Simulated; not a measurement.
Method: DFT PBE, scalar-relativistic, plane waves, PAW. All cells share a 420 eV cutoff and Γ-centred k meshes spaced at most about 0.3 Å⁻¹ (about 0.25 or finer for metals, 2π included). No spin polarisation in the final relaxations.

Temperature and zero-point effects are left out.

Compare these two cells of Si₄Sn, each relaxed at this level.

A.

```xyz
10
Lattice="3.7018 0.0000 0.0000 -1.8509 3.2059 0.0000 0.0000 0.0000 16.8439" Properties=species:S:1:pos:R:3 pbc="T T T"
Si    0.0000    2.1373   14.3996
Si    0.0000    2.1373    0.5245
Si    0.0000    2.1373    3.4900
Si    0.0000    2.1373    7.8905
Si    1.8509    1.0686   16.3194
Si    1.8509    1.0686    2.4443
Si    1.8509    1.0686    8.9534
Si    1.8509    1.0686   13.3540
Sn    0.0000    2.1373   11.1135
Sn    1.8509    1.0686    5.7304
```

B.

```xyz
5
Lattice="1.8827 1.0870 7.7760 -1.8827 1.0870 7.7760 0.0000 -2.1740 7.7760" Properties=species:S:1:pos:R:3 pbc="T T T"
Si    0.0000    0.0000    9.7334
Si    0.0000    0.0000   13.5945
Si    0.0000    0.0000    4.7562
Si    0.0000    0.0000   18.5716
Sn    0.0000    0.0000    0.0000
```

Question: Which form is favoured at zero pressure, and by what margin per atom?

Answer: B is lower, by 14 meV/atom. A has space group P-3m1 (No. 164), 20.0 Å³/atom and no gap on its mesh; B has space group R-3m (No. 166), 19.1 Å³/atom and no gap. Counting Si atoms around Sn (those within 1.25 times the shortest such distance or 1.15 times the sum of covalent radii; the shortest distance is added where it is long for a bond), A has Sn 8 from 3.0 Å and B has Sn 6. Even the lower one lies +0.32 eV/atom against the reference forms of the elements (uncorrected), so neither is stable at this level. In A, Si on its first site has 3 Si at 2.38 Å, 4 Si at 2.87–2.97 Å and 1 Sn at 3.29 Å; Si on its second site is surrounded by 3 Si at 2.38 Å and 5 Si at 2.87–2.97 Å; Sn is surrounded by 8 Si at 3.04–3.29 Å and 6 Sn at 3.70 Å; 2 more sites not described. In B, around Si on its first site lie 3 Si at 2.42 Å and 3 Sn at 2.93 Å; Si on its second site is surrounded by 3 Si at 2.42 Å and 3 Si at 2.78 Å; Sn has 6 Si at 2.93 Å. Both come from invented guesses.

The k mesh leaves some 4 meV/atom of noise in the energy of each metallic cell. Weakly bound directions are ill-defined at this level, which has no dispersion term (P-3m1), and this can change margins and order among such cells. Cells relaxed within their symmetry can be saddle points.

Both cells keep buckled Si layers with three near-normal covalent bonds per Si, at 2.38 Å in A and 2.42 Å in B, while the remaining Si–Si and all Si–Sn contacts are clearly stretched. B's small advantage probably reflects its six Si neighbours at 2.93 Å around Sn, which bond more effectively than the eight longer contacts in A. B is also the denser form, so moderate compression should initially widen its lead.

The more telling number is the +0.32 eV/atom against the elements. Si and Sn are close in electronegativity, so charge transfer offers little to offset their size mismatch, in line with their well-known poor miscibility. Much of the cost, however, probably comes from giving up the tetrahedral sp³ network, whose loss also fits the absence of a gap in both cells. The ranking therefore says little about diamond-like Si–Sn alloys, and a tetrahedral ordering at this composition could well lie below both.

Run times: of two of the runs behind this (PBE cell relaxation; inputs of 5 to 10 atoms), the shorter needed 3.7 min of wall time and the longer 4.3 min, on one thread of Intel Xeon Platinum 8259CL (Skylake/Cascade Lake). Launch command: `dft run input.yaml --threads 1 --pin off --max-ram 2560MiB --backend cpu --events-out ev --progress --plain --runs-dir out`. The hosts were shared, and the program was a development build.
